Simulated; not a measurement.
**Two states of YCrO₃**

```
CELL_PARAMETERS angstrom
4.01078 0.00000 0.00000
0.00000 4.01078 0.00000
0.00000 0.00000 8.02157
ATOMIC_POSITIONS crystal
Cr 0.00000 0.00000 0.00000
Cr 0.00000 0.00000 0.50000
O 0.50000 0.00000 0.00000
O 0.50000 0.00000 0.50000
O 0.00000 0.50000 0.00000
O 0.00000 0.50000 0.50000
O 0.00000 0.00000 0.25000
O 0.00000 0.00000 0.75000
Y 0.50000 0.50000 0.25000
Y 0.50000 0.50000 0.75000
```

Level: r2SCAN, with U_eff = 4.89 eV on Cr d (all-electron-ortho-atomic projectors); 500 eV; 6×6×3 Γ-centred mesh; fermi-dirac occupations (width 0.0659 eV); the program, fixed geometry.

State A: Cr1 up, Cr2 down (collinear spin). State B: Cr1 up, Cr2 up (collinear spin).

Which state is lower, and how do they differ?

State A is lower by 3.6 meV an atom at zero smearing.

| state | free energy (meV/atom) | largest moment in a small sphere (μB) | net moment (μB/cell) | gap on mesh (eV) | pressure (GPa) | largest force (eV/Å) |
| --- | --- | --- | --- | --- | --- | --- |
| A | 0.0 | 2.50 | 0.00 | 2.96 | -22.3 | 0.00 |
| B | 3.6 | 2.50 | 6.00 | 2.89 | -22.1 | 0.00 |

Origin: a known structure type with other elements, at an estimated volume, so it need not be a known compound. Caveats: atoms or cell far from equilibrium; an odd or shifted mesh can miss the band edges, so this level's true gap may be smaller.

Of two timed runs behind this (inputs of 10 atoms), the shorter needed 40 s of wall time and the longer 42 s, on 2 threads (processor not recorded). The program was a development build.
